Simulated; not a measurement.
Settings compared: Rb2TiCl6

Input:

```yaml
crystal:
  lattice:
    - [0.0, 5.084894, 5.084894]
    - [5.084894, 0.0, 5.084894]
    - [5.084894, 5.084894, 0.0]
  atoms:
    - { symbol: Ti, position: [0.0, 0.0, 0.0] }
    - { symbol: Rb, position: [0.25, 0.25, 0.25] }
    - { symbol: Rb, position: [0.75, 0.75, 0.75] }
    - { symbol: Cl, position: [0.77, 0.23, 0.23] }
    - { symbol: Cl, position: [0.23, 0.77, 0.23] }
    - { symbol: Cl, position: [0.23, 0.77, 0.77] }
    - { symbol: Cl, position: [0.77, 0.23, 0.77] }
    - { symbol: Cl, position: [0.23, 0.23, 0.77] }
    - { symbol: Cl, position: [0.77, 0.77, 0.23] }
  symmetry: { tolerance: 0.0003 }
kpoints:
  mp_grid: { grid: [3, 3, 3], shift: [0, 0, 0] }
magnetization:
  spin_polarized: false
scf:
  occupations: { method: fermi_dirac }
hamiltonian:
  pseudopotentials: { kind: paw }
  xc: pbe
basis:
  ecutwfc: 420
output:
  forces: true
  stress: true
  eigenvalues: true
  write_density: true
  write_potential: true
  elf: true
  volumetric_format: npy
```

Run with:

```bash
dft run input.yaml --threads 1 --pin off --max-ram 2560MiB --backend cpu --events-out ev --progress --plain --runs-dir out
```

Origin of the cell: a known structure type with other elements, at an estimated volume, so it need not be a known compound.

The smearing width isn't typed, so it takes its default of 0.1 eV.

Output of this run (shortened):

```
Pseudopotentials: kind: paw
Pseudopotential: Ti, paw, valence charge 12, recommended cutoff 420 eV (normal), Ti.paw
Pseudopotential: Rb, paw, valence charge 9, recommended cutoff 420 eV (normal), Rb.paw
Pseudopotential: Cl, paw, valence charge 7, recommended cutoff 420 eV (normal), Cl.paw
Functional definition: PBE
  exchange = pbe_x(kappa = kappa, mu = beta*pi^2/3)
  correlation = pbe_c(beta = beta)
Crystal: 9 atoms, lattice volume = 262.952 Å³
Basis set: ecut = 420 eV, 5065 PW (Γ), exchange–correlation on 100×100×100 points (8 copies of the dense FFT grid, shifted against one another)
Bands: 45, of which v1, the nominal top of the filled ones, is band 36 counted from 1 (35 counted from 0)
Symmetry: 48 space group operations
Space group: Fm-3m (ITA 225), of the structure as read, at distance tolerance 1.9e-3 Å
[… 7 lines left out …]
Initial density: superposition of atomic densities (neutral atoms: chi_scale 0, normalization atom), corrected by the library's trained network
Functional: x = pbe(κ = 0.804, μ = 0.219515), c = pbe(β = 0.066725)
SCF iter   1: F=—  HF=-15527.776489 eV  Δρ=3.84e-4  dr2=1.33e-4
SCF iter   2: F=—  HF=-15527.776174 eV  Δρ=2.27e-4  dr2=7.25e-5
SCF iter   3: F=—  HF=-15527.776154 eV  Δρ=1.98e-4  dr2=2.19e-4
SCF iter   4: F=—  HF=-15527.776131 eV  Δρ=4.19e-5  dr2=4.32e-6
SCF iter   5: F=—  HF=-15527.776132 eV  Δρ=2.77e-5  dr2=3.98e-6
SCF iter   6: F=—  HF=-15527.776132 eV  Δρ=1.16e-5  dr2=8.32e-7
SCF iter   7: F=—  HF=-15527.776132 eV  Δρ=4.18e-6  dr2=1.17e-7
SCF iter   8: F=-15527.776132 eV  HF=-15527.776132 eV  Δρ=1.26e-6  dr2=8.52e-9
SCF 1 converged in 8 iterations: F = -15527.776132 eV  dr2 = 8.52e-9
SCF converged after 8 iterations
Free energy (F): -15527.776132 eV
Harris-Foulkes:  -15527.776132 eV  (|F-HF|=7.52e-9)
Internal energy: -15527.776080 eV  (E = F + TS)
E sigma→0 (E₀):  -15527.776106 eV
Entropy (-TS):   -0.000052 eV (-0.006 meV/atom)
Fermi energy:    2.969489 eV
--- Per-component energies (eV) ---
  E_band       = -586.411162
  E_kinetic    = 1623.975197
  E_local      = -4498.551584  (includes V_loc(G=0)·N_el)
  E_nonlocal   = 520.642660
  E_hartree    = 1559.821192
  E_xc         = -1003.625462
  E_vxc        = -1130.621916  (∫ρ·V_xc dr)
  E_paw        = -10236.456702  (= ΣΔE_a)
  E_vpaw       = -221.495625  (= ΣTr[D̂ρ^β])
  E_aug_tail   = 0.000660  (compensation charges beyond the density's cutoff)
  E_ewald      = -3493.582041
  E_smearing   = -0.000052  (= −TS)
  Σ components = -15527.776132   (vs F -15527.776132, Δ=0.00e0)
--- Forces (eV/Å), atoms counted from 1 ---
  atom   1  Ti     0.000000     0.000000     0.000000
  atom   2  Rb     0.000000     0.000000     0.000000
  atom   3  Rb    -0.000000     0.000000    -0.000000
  atom   4  Cl     0.280884    -0.000000    -0.000000
  atom   5  Cl     0.000000     0.280884    -0.000000
  atom   6  Cl    -0.280884     0.000000     0.000000
  atom   7  Cl     0.000000    -0.280884     0.000000
  atom   8  Cl     0.000000     0.000000     0.280884
  atom   9  Cl    -0.000000    -0.000000    -0.280884
  max |Σ_I F_I| component: 1.09e-16 eV/Å
--- Stress (GPa, compression-positive) ---
        1.013037       0.000000       0.000000
        0.000000       1.013037      -0.000000
        0.000000       0.000000       1.013037
  P = ⅓ Tr σ = 1.0130 GPa (10.130 kbar)
```

The same input was run again with these changes:

1. `basis.ecutwfc` 420 → "800 eV"; `scf.initial_density.chi_scale` default → 0.1
2. `kpoints.mp_grid.grid` [3, 3, 3] → [4, 4, 4]
3. `scf.mixing.preconditioner` default → kerker_dos; `basis.ecutrho_ratio` default → 4
4. `crystal.lattice` scaled; `scf.max_iter` default → 100

```csv
run,end,SCF iterations,P (GPa),max force component (eV/Å),moment (μB),ΔE(σ→0) (meV/atom)
base,converged,8,1.01,0.281,–,0
1,converged,12,1.01,0.280,–,-0.30
2,converged,7,1.01,0.282,–,-0.16
3,converged,7,1.01,0.281,–,0.00
4,converged,18,-0.56,0.534,–,–
```

Energies are compared only where functional, datasets, charge and starting cell are the same.

Not properties of the system: run 4 (a lattice typed in bohr).

Run 4: no moments, though an odd count or open d shells may carry them.

Time of the base run: 4.8 s of wall time on 1 CPU thread(s) of a shared host, from the program's own first density.
